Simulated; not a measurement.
## 4 guesses for CdGa₂O₃ and where they end

Level of theory: DFT PBE, scalar-relativistic, plane waves, PAW. All cells share a 420 eV cutoff and Γ-centred k meshes spaced at most about 0.3 Å⁻¹ (about 0.25 or finer for metals, 2π included). No spin polarisation in the final relaxations.

Each guess was relaxed in cell and atoms at zero pressure, within the symmetry of its start. Temperature and zero-point effects are left out. Coordination counts O atoms around Cd and Ga (those within 1.25 times the shortest such distance or 1.15 times the sum of covalent radii; a plus sign parts nearer from farther groups; the shortest distance is added where it is long for a bond).

```
guess      made from  start group  V start (Å³/atom)  end group  V end (Å³/atom)  coordination at the end  gap on mesh (eV)  E over the lowest end (meV/atom)
    1  Sc2AlCo3 type         R-3m               15.0       R-3m             14.2               Cd 6, Ga 3                 0                               100
    2  Al3Ni2Pt type       P4/mmm               13.8          ?                ?                        ?                 ?                                 ?
    3  Hf2CuSb3 type        P-4m2               13.7      P-4m2             14.1               Cd 4, Ga 5                 0                                 0
    4  CeAl2Ag3 type         Cmmm               14.2       Cmmm             14.3             Cd 2, Ga 4+2                 0                               421
```

Guess 2 as it starts:

Space group P4/mmm (No. 123). a = 3.027 Å, b = 3.027 Å, c = 9.051 Å, α = 90.00°, β = 90.00°, γ = 90.00°
```tsv
atom	site	symmetry	x	y	z
Cd	1a	4/mmm	0.0000	0.0000	0.0000
Ga	2g	4mm	0.0000	0.0000	0.3343
O	2h	4mm	0.5000	0.5000	0.1837
O	1d	4/mmm	0.5000	0.5000	0.5000
```

Question: Predict the end of this guess and its energy over the lowest end.

Answer: It ends in Cd and Ga ordered on caesium chloride sites, space group P4/mmm (No. 123), with a = 2.871 Å, c = 8.619 Å, 11.8 Å³/atom and no gap. It lies 0.39 eV/atom over the lowest end, above guess 1 and below guess 4. Counting O atoms around Cd and Ga, this end has Cd 8 from 2.5 Å, Ga 8 from 2.5 Å and the lowest (guess 3) has Cd 4, Ga 5.

```
Cd Ga O
1.0
     2.87128    0.00000    0.00000
     0.00000    2.87128    0.00000
     0.00000    0.00000    8.61874
Cd Ga O
1 2 3
Direct
  0.00000 0.00000 0.00000
  0.00000 0.00000 0.33540
  0.00000 0.00000 0.66460
  0.50000 0.50000 0.17503
  0.50000 0.50000 0.50000
  0.50000 0.50000 0.82497
```

The zero of energy is the elements' standard structures at the same level (O₂ as a molecule); no fitted shifts are applied.

Question: Is the lowest end bound against the elements?

Answer: Yes: its formation energy is −0.81 eV/atom. Whether it is stable depends on the other phases of the system, which aren't compared here.

No dispersion correction is applied, so the spacing and binding between layers, chains or molecules are poorly described (P-4m2), and this can change margins and order among such cells. A magnetic state wasn't ruled out in cells without spin, among them R-3m, Cmmm. Cells relaxed within their symmetry can be saddle points. A lower structure may well exist outside this small set. Some structure types and database cells were kept out of the candidates from the start, so a known form may be missing.

Run times: 4 of the runs behind this (PBE cell relaxation; inputs of 6 atoms) took 2.1 to 4.6 min of wall time each, on one thread of Intel Xeon at 2.7 GHz. Launch command: `dft run input.yaml --threads 1 --pin off --max-ram 2560MiB --backend cpu --events-out ev --progress --plain --runs-dir out`. The hosts were shared, so the times are rough. The program was a development build.
